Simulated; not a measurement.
**Levels of theory for TlBr (rocksalt)**

All numbers come from an electronic-structure code. (Calculated; non-magnetic; the phase may be known or hypothetical.)

The cell is TlBr built on the rocksalt prototype; cell and atoms were relaxed with r2SCAN. Space group Fm-3m (No. 225), cubic; a = 6.681 Å in the conventional setting, 37.28 Å³ an atom. Tl is surrounded by 6 Br at 3.34 Å; Br is surrounded by 6 Tl at 3.34 Å.

```cif
data_structure
_symmetry_space_group_name_H-M 'P 1'
_symmetry_Int_Tables_number 1
_cell_length_a 4.7245
_cell_length_b 4.7245
_cell_length_c 4.7245
_cell_angle_alpha 60.000
_cell_angle_beta 60.000
_cell_angle_gamma 60.000
_cell_volume 74.57
loop_
_atom_site_label
_atom_site_type_symbol
_atom_site_fract_x
_atom_site_fract_y
_atom_site_fract_z
_atom_site_occupancy
Tl1 Tl 0.00000 0.00000 0.00000 1
Br1 Br 0.50000 0.50000 0.50000 1
```

Relaxed lattice by functional, symmetry kept:
```csv
functional,k mesh,a (Å),volume (Å³/atom)
PBE,8×8×8,6.771,38.81
r2SCAN,6×6×6,6.681,37.28
PBEsol,6×6×6,6.560,35.28
LDA,6×6×6,6.423,33.12
HSE06,4×4×4,6.759,38.60
```

Gaps on the r2SCAN cell, each the least over its mesh and the special points:

| level | k mesh | gap (eV) | kind | edges | least direct gap (eV) | rough cost |
| --- | --- | --- | --- | --- | --- | --- |
| LDA | 6×6×6 | 1.95 | direct | L | 1.95 | 1.8 core-seconds |
| PBE | 6×6×6 | 2.17 | direct | L | 2.17 | 2.8 core-seconds |
| PBE+SOC | 6×6×6 | 1.92 | direct | L | 1.92 | 8 core-seconds |
| r2SCAN | 6×6×6 | 2.50 | direct | L | 2.50 | 4 core-seconds |
| r2SCANh | 4×4×4 | 2.99 | direct | L | 2.99 | 60 core-seconds |
| HSE06 | 4×4×4 | 2.86 | direct | L | 2.86 | 50 core-seconds |
| HSE06+SOC | 4×4×4 | 2.62 | direct | L | 2.62 | 3 core-minutes |
| DDH-PBE0 | 4×4×4 | 3.28 | direct | L | 3.28 | 70 core-seconds |
| PBE0 | 4×4×4 | 3.52 | direct | L | 3.52 | 50 core-seconds |
| Hartree-Fock | 4×4×4 | 7.81 | direct | L | 7.81 | 50 core-seconds |
| G0W0@PBE (222 empty bands, 120 eV, 4×4×4) | 4×4×4 | 3.33 | – | L (mesh) | – | 50 core-seconds |
| G0W0@PBE (552 empty bands, 220 eV, 4×4×4) | 4×4×4 | 3.49 | – | L (mesh) | – | 8 core-minutes |

PBE: smearing of 0.02 eV; the others have fixed occupations.
Wave cutoffs: 420 eV, 500 eV (r2SCAN, r2SCANh).
The G0W0 gap is PBE's gap over the path plus the quasiparticle shift read on the mesh. The G0W0 figures hold for the stated bands, cutoff and mesh and aren't extrapolated.
Costs come from shared machines and give only the order; PBE's includes the band path. The runs had 2 threads of Arm Neoverse V1 (shared host).

With HSE06 the gap is 2.86 eV and direct, at L. Spin-orbit coupling changes the PBE gap by -0.25 eV, to 1.92 eV; at Γ the threefold valence level splits into a fourfold and a twofold level 0.53 eV apart, the fourfold one on top. Spin-orbit coupling changes the HSE06 gap by -0.25 eV, to 2.62 eV; at Γ the threefold valence level splits into a fourfold and a twofold level 0.58 eV apart, the fourfold one on top.

r2SCAN covers 48 % of the step from PBE to HSE06, while HSE06 needs about 11 times r2SCAN's cost (on a coarser mesh). For gaps to 0.1 eV, spin-orbit coupling (up to 0.25 eV here) has to be included. All these functionals give a gap of the same kind, direct.

r2SCAN (ground state on 6×6×6): The clamped-ion dielectric constant comes out as 4.52 in all directions. Born charges, averaged over directions: Tl +1.88, Br -1.88 e. PBE (ground state on 6×6×6): ε∞: 4.85 in all directions. Born charges, averaged over directions: Tl +1.89, Br -1.89 e.

Only the levels marked +SOC include spin-orbit coupling.

The meshes of the hybrids are coarse, so their gaps aren't converged to the digits shown.

With a shallow d shell on the cation, G0W0 converges slowly in bands and cutoff, so these values are in doubt.
